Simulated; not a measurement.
Method: HSE06, scalar-relativistic; no spin polarisation; PAW, 420 eV, 6×6×6 k-mesh, Gaussian smearing of 0.05 eV. The datasets are the program's generated set soft_2.

A crystal of composition XTe, relaxed at this level of theory, gives this pattern between 10° and 80°.

Cu Kα1 powder pattern (kinematic, no thermal factors).
2θ (°) (relative intensity): 27.62 (100), 39.46 (77), 48.84 (27), 57.03 (13), 64.52 (35), 71.56 (26)

Question: Which lattice and cell does the pattern come from?

Answer: Cubic, space group Fm-3m (No. 225), a = 6.454 Å, b = 6.454 Å, c = 6.454 Å, α = 90.00°, β = 90.00°, γ = 90.00°. The line positions fix the lattice at most, not the space group, and lines under 1 % of the strongest aren't listed; this is the group of the computed cell.

A compound XTe has these computed properties.

```
Band gap                                     : zero (metallic)
Density of states at the Fermi level         : about 0.6 states/(eV·atom)
f electrons (orthogonalised atomic orbitals) : X 0.14
Bulk modulus (Birch–Murnaghan)               : 60 GPa
Pressure derivative B0′                      : 4.5
```

Sites: X on 4b, Te on 4a.

Question: Which element is X?
A. La
B. Ce
C. Pr
D. Cs

Answer: A. X is La, so the compound is LaTe.

The start was a prototype's sites filled with these elements; the Crystallography Open Database holds the compound in this structure.

Spin–orbit coupling, which matters for such heavy elements, is left out. The cell is a metal with an odd number of electrons, and spin polarisation wasn't tried. Pressures of hybrids are less tightly converged. For a metal under a hybrid functional this mesh is coarse.

Timing: 5 of the runs behind this (HSE06 single point; inputs of 2 atoms) took 23 s to 2.6 min of wall time each (median 24 s), on 4 threads of Arm Neoverse V2. Launch command: `dft run input.yaml --threads 4 --pin off --max-ram 8192MiB --backend cpu --events-out ev --progress --plain --runs-dir out`. The hosts were shared with other jobs. The program was a development build.
